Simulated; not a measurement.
# TiCl2, rutile type: one geometry, two states

Aim: solve TiCl2, rutile type (a known structure type filled with other elements, at an estimated volume) from each of its saved states, at one geometry and mesh, and see which is lowest and how they differ.

Program: an electronic-structure code. Level of theory: DFT, PBE, with U_eff = 5.54 eV on Ti d, plane waves, PAW. These are calculated values, not measurements.

## 1. The system as given

It takes space group P4_2/mnm (No. 136, tetragonal). The conventional cell has a = 6.035 Å, b = 6.035 Å, c = 3.967 Å, α = 90.00°, β = 90.00°, γ = 90.00°. Ti (site symmetry mmm) is surrounded by 6 Cl at 2.59 Å. Cl (site symmetry m2m) has 3 Ti at 2.59 Å as nearest neighbours.

The coordinates stand in the input below.

The states: A, Ti1 up, Ti2 up (collinear spin); B, Ti1 up, Ti2 down (collinear spin). Each run reads its own saved solution as saved_state.

## 2. State A: the run

input.yaml

```yaml
crystal:
  lattice:
    - [6.03541298, 0.0, 0.0]
    - [0.0, 6.03541298, 0.0]
    - [0.0, 0.0, 3.96738884]
  atoms:
    - { symbol: Ti, position: [0.0, 0.0, 0.0], spin: 2.0 }
    - { symbol: Ti, position: [0.5, 0.5, 0.5], spin: 2.0 }
    - { symbol: Cl, position: [0.304, 0.304, 0.0] }
    - { symbol: Cl, position: [0.696, 0.696, 0.0] }
    - { symbol: Cl, position: [0.804, 0.196, 0.5] }
    - { symbol: Cl, position: [0.196, 0.804, 0.5] }
kpoints:
  mp_grid: { grid: [4, 4, 6], shift: [0, 0, 0] }
  band_path:
    path:
      - [0.0, 0.0, 0.0]
      - [0.0, 0.5, 0.0]
      - [0.5, 0.5, 0.0]
      - [0.0, 0.0, 0.0]
      - [0.0, 0.0, 0.5]
      - [0.0, 0.5, 0.5]
      - [0.5, 0.5, 0.5]
      - [0.0, 0.0, 0.5]
      - [0.0, 0.5, 0.0]
      - [0.0, 0.5, 0.5]
      - [0.5, 0.5, 0.0]
    npoints: 6
magnetization:
  spin_polarized: true
scf:
  occupations: { method: fermi_dirac, width: 0.0307 }
  lower_state_search: "off"
  max_iter: 200
hamiltonian:
  pseudopotentials: { kind: paw }
  xc: pbe
  hubbard:
    projectors: all-electron-ortho-atomic
    sites: [{ species: Ti, l: d, u_eff: 5.54 }]
basis:
  ecutwfc: 420
  fft_grid_basis: typed
output:
  forces: true
  stress: true
  eigenvalues: true
  bader: true
  populations: true
  elf: true
  write_potential: true
  volumetric_format: npy
  dos:
    e_range: [-12, 8]
    de: 0.05
    projected: { site_lists: { Cl: [Cl], Ti: [Ti] } }
checkpoint:
  read: saved_state
```

Command:

```console
$ dft run input.yaml --threads 1 --pin off --max-ram 2560MiB --backend cpu --events-out ev --progress --plain --runs-dir out
```

The log of the run, shortened:

```text
Warning: checkpoint.read: basis.xc_grid differs: saved 1, current 2 (points along each axis for each point of the dense box; where the key is left out runs that use forces, runs that use the stress, dielectric runs by a finite field, finite-displacement phonons, runs of [...]
Warning: RAYON_NUM_THREADS=1 ignored (pool sized by the plan → 1); use --threads N
Ti: projections on atomic orbitals take those of the free atom [Ne] 3s2 3p6 3d2 4s2, of charge +0.00 (hamiltonian.pseudopotentials.projection_atoms); the dataset's partial waves leave at most 4.1e-7 of an orbital's norm unspanned inside its sphere
Cl: projections on atomic orbitals take those of the free atom [Ne] 3s2 3p5, of charge +0.00 (hamiltonian.pseudopotentials.projection_atoms); the dataset's partial waves leave at most 2.1e-7 of an orbital's norm unspanned inside its sphere
[...]
Pseudopotentials: kind: paw
Pseudopotential: Ti, paw, valence charge 12, recommended cutoff 420 eV (normal), Ti.paw
Pseudopotential: Cl, paw, valence charge 7, recommended cutoff 420 eV (normal), Cl.paw
Functional definition: PBE
[...]
Crystal: 6 atoms, lattice volume = 144.517 Å³
Basis set: ecut = 420 eV, 2809 PW (Γ), exchange–correlation on 90×90×54 points (8 copies of the dense FFT grid, shifted against one another)
Bands: 34, of which v1, the nominal top of the filled ones, is band 26 counted from 1 (25 counted from 0)
Symmetry: 16 space group operations
Space group: P42/mnm (ITA 136), of the structure as read, at distance tolerance 5.2e-5 Å
[...]
Per-site moments (μB) at R_I (Å): [(1.6187456243026526, 1.0703345065111627), (1.6187456243026532, 1.0703345065111631), (-0.004028826752049773, 1.0703345065111627), (-0.004028826752049524, 1.0703345065111631), (-0.0040288267520494445, 1.0703345065111631), (-0.004028826752049563, 1.0703345065111631)]
Free energy (F): -9321.873514 eV
[...]
E sigma→0 (E₀):  -9321.873514 eV
Fermi energy:    6.353286 eV
[...]
--- Forces (eV/Å), atoms counted from 1 ---
  atom   1  Ti     0.00000000    -0.00000000     0.00000000
  atom   2  Ti     0.00000000     0.00000000     0.00000000
  atom   3  Cl    -0.04097337    -0.04097337     0.00000000
  atom   4  Cl     0.04097337     0.04097337     0.00000000
  atom   5  Cl    -0.04097337     0.04097337     0.00000000
  atom   6  Cl     0.04097337    -0.04097337     0.00000000
[...]
--- Stress (GPa, compression-positive) ---
        2.418073       0.000000       0.000000
        0.000000       2.418073       0.000000
        0.000000       0.000000       3.087301
  P = ⅓ Tr σ = 2.6411 GPa (26.411 kbar)
--- Band table (eV; the first three rows and the last of 48) ---
[...]
Occupation matrices written to <dir>
--- Löwdin populations: 6 sites ---
  site symbol       q [e]    m [muB]
     0     Ti     10.9201     2.0038
     1     Ti     10.9201     2.0038
     2     Cl      7.4942    -0.0138
     3     Cl      7.4942    -0.0138
     4     Cl      7.4942    -0.0138
     5     Cl      7.4942    -0.0138
  spilling = 0.003516 (of n_electrons = 52.000000)
--- Bader charges: 6 sites ---
  site symbol  charge [e]  shift [e]    m [muB]
     0     Ti      1.5813     0.0000     1.8199
     1     Ti      1.5813     0.0000     1.8199
     2     Cl     -0.7906     0.0000     0.0901
     3     Cl     -0.7906     0.0000     0.0901
     4     Cl     -0.7907     0.0000     0.0901
     5     Cl     -0.7906     0.0000     0.0901
  estimated error of the sums over rays = 2.0e-4 e
```

Run time: 41 s. Hardware: 1 thread of an x86-64 CPU, shared host; peak memory 0.77 GiB.

## 3. What state A looks like

States per cell by energy window, from dos.tsv and pdos.tsv (tetrahedra; eV from the Fermi level):

```csv
from,to,total,up,down,Cl p,Ti d
-8.0,-7.0,0.05,0.05,0.00,0.04,0.01
-7.0,-6.0,3.01,1.92,1.09,2.36,0.31
-6.0,-5.0,5.71,2.96,2.75,4.92,0.53
-5.0,-4.0,10.04,5.04,5.02,8.98,0.91
-4.0,-3.0,5.60,2.46,3.14,5.00,0.56
-3.0,-2.0,3.56,3.56,0.00,1.01,2.49
-2.0,-1.0,0.00,0.00,0.00,0.00,0.00
-1.0,0.0,0.00,0.00,0.00,0.00,0.00
0.0,1.0,0.00,0.00,0.00,0.00,0.00
1.0,2.0,0.00,0.00,0.00,0.00,0.00
2.0,3.0,3.57,3.55,0.01,0.11,3.08
```

On the mesh the valence top lies at -2.11 eV and the conduction bottom at 2.08 eV on this scale. The bands computed are complete only to about 3.3 eV above the Fermi level.

By element, from the tables in the log (a charge is positive for electrons lost):

```csv
element,atoms,Bader charge (e),Bader volume (Å³),Löwdin charge (e),"Bader moment, size (μB)"
Ti,2,+1.58,12.7,+1.08,1.82
Cl,4,-0.79,29.8,-0.49,0.09
```

The Löwdin projection spills 0.4 % of the electrons and depends on the orbitals chosen; where it disagrees with Bader's partition, neither is an observable.

Occupation eigenvalues of the Hubbard shells:

```csv
atom,shell,spin,eigenvalues
Ti1,d,up,0.03 0.11 0.11 0.99 0.99
Ti1,d,down,0.02 0.02 0.03 0.09 0.09
Ti2,d,up,0.03 0.11 0.11 0.99 0.99
Ti2,d,down,0.02 0.02 0.03 0.09 0.09
```

The main site moments: Ti1 up, Ti2 up.

## 4. State B: the run

Edit input.yaml of step 2 so:

```diff
@@ -7,3 +7,3 @@
     - { symbol: Ti, position: [0.0, 0.0, 0.0], spin: 2.0 }
-    - { symbol: Ti, position: [0.5, 0.5, 0.5], spin: 2.0 }
+    - { symbol: Ti, position: [0.5, 0.5, 0.5], spin: -2.0 }
     - { symbol: Cl, position: [0.304, 0.304, 0.0] }
@@ -14,16 +14,2 @@
   mp_grid: { grid: [4, 4, 6], shift: [0, 0, 0] }
-  band_path:
-    path:
-      - [0.0, 0.0, 0.0]
-      - [0.0, 0.5, 0.0]
-      - [0.5, 0.5, 0.0]
-      - [0.0, 0.0, 0.0]
-      - [0.0, 0.0, 0.5]
-      - [0.0, 0.5, 0.5]
-      - [0.5, 0.5, 0.5]
-      - [0.0, 0.0, 0.5]
-      - [0.0, 0.5, 0.0]
-      - [0.0, 0.5, 0.5]
-      - [0.5, 0.5, 0.0]
-    npoints: 6
 magnetization:
```

Command:

```console
$ dft run input.yaml --threads 1 --pin off --max-ram 2560MiB --backend cpu --events-out ev --progress --plain --runs-dir out
```

The log of the run, shortened:

```text
Warning: checkpoint.read: basis.xc_grid differs: saved 1, current 2 (points along each axis for each point of the dense box; where the key is left out runs that use forces, runs that use the stress, dielectric runs by a finite field, finite-displacement phonons, runs of [...]
Warning: RAYON_NUM_THREADS=1 ignored (pool sized by the plan → 1); use --threads N
Ti: projections on atomic orbitals take those of the free atom [Ne] 3s2 3p6 3d2 4s2, of charge +0.00 (hamiltonian.pseudopotentials.projection_atoms); the dataset's partial waves leave at most 4.1e-7 of an orbital's norm unspanned inside its sphere
Cl: projections on atomic orbitals take those of the free atom [Ne] 3s2 3p5, of charge +0.00 (hamiltonian.pseudopotentials.projection_atoms); the dataset's partial waves leave at most 2.1e-7 of an orbital's norm unspanned inside its sphere
[...]
[... 2 set-up lines as earlier in the session ...]
[...]
  atom   4  Cl     0.03583502     0.03583502     0.00000000
  atom   5  Cl    -0.03583307     0.03583307     0.00000000
  atom   6  Cl     0.03583307    -0.03583307     0.00000000
[...]
--- Stress (GPa, compression-positive) ---
        2.515886      -0.000072       0.000000
       -0.000072       2.515886       0.000000
        0.000000       0.000000       3.129697
  P = ⅓ Tr σ = 2.7205 GPa (27.205 kbar)
--- Band table (eV; the first three rows and the last of 56) ---
[...]
Occupation matrices written to <dir>
--- Löwdin populations: 6 sites ---
  site symbol       q [e]    m [muB]
     0     Ti     10.9187     1.9855
     1     Ti     10.9187    -1.9855
     2     Cl      7.4952     0.0023
     3     Cl      7.4952     0.0023
     4     Cl      7.4952    -0.0023
     5     Cl      7.4952    -0.0023
  spilling = 0.003498 (of n_electrons = 52.000000)
--- Bader charges: 6 sites ---
  site symbol  charge [e]  shift [e]    m [muB]
     0     Ti      1.5814     0.0000     1.8070
     1     Ti      1.5814     0.0000    -1.8070
     2     Cl     -0.7907     0.0000    -0.0427
     3     Cl     -0.7907     0.0000    -0.0427
     4     Cl     -0.7907     0.0000     0.0427
     5     Cl     -0.7907     0.0000     0.0427
  estimated error of the sums over rays = 2.1e-4 e
```

It took 38 s on 1 thread of an x86-64 CPU, shared host; peak memory 0.62 GiB.

## 5. What state B looks like

Counts of states in windows (eV from the Fermi level; tetrahedra), total and projected:

```csv
from,to,total,up,down,Cl p,Ti d
-8.0,-7.0,0.03,0.01,0.01,0.02,0.00
-7.0,-6.0,3.65,1.83,1.83,2.90,0.37
-6.0,-5.0,6.21,3.11,3.11,5.37,0.60
-5.0,-4.0,9.79,4.89,4.89,8.80,0.83
-4.0,-3.0,4.91,2.45,2.45,4.26,0.60
-3.0,-2.0,3.42,1.71,1.71,0.97,2.41
-2.0,-1.0,0.00,0.00,0.00,0.00,0.00
-1.0,0.0,0.00,0.00,0.00,0.00,0.00
0.0,1.0,0.00,0.00,0.00,0.00,0.00
1.0,2.0,0.00,0.00,0.00,0.00,0.00
2.0,3.0,4.12,2.06,2.06,0.13,3.55
```

On the mesh the valence top lies at -2.23 eV and the conduction bottom at 2.23 eV on this scale.

Gathered by element (positive charge: electrons given up):

```csv
element,atoms,Bader charge (e),Bader volume (Å³),Löwdin charge (e),"Bader moment, size (μB)"
Ti,2,+1.58,12.7,+1.08,1.81
Cl,4,-0.79,29.8,-0.50,0.04
```

The Löwdin projection spills 0.3 % of the electrons and depends on the orbitals chosen; where it disagrees with Bader's partition, neither is an observable.

Occupation eigenvalues of the Hubbard shells:

```csv
atom,shell,spin,eigenvalues
Ti1,d,up,0.03 0.10 0.10 0.99 0.99
Ti1,d,down,0.02 0.02 0.03 0.09 0.10
Ti2,d,up,0.02 0.02 0.03 0.09 0.10
Ti2,d,down,0.03 0.10 0.10 0.99 0.99
```

The main site moments: Ti1 up, Ti2 down.

## 6. Results

```csv
state,free energy (meV/atom),largest site moment (μB),size of the net moment (μB/cell),gap (eV),pressure (GPa),largest force (eV/Å),SCF cycles
A,0.0,1.82,4.00,4.19,2.6,0.06,8
B,2.9,1.81,0.00,4.46,2.7,0.05,8
```

**Reading.** State A lies lowest, 2.9 meV per atom under state B. Every run converged, so convergence alone does not show that a state is the lowest.
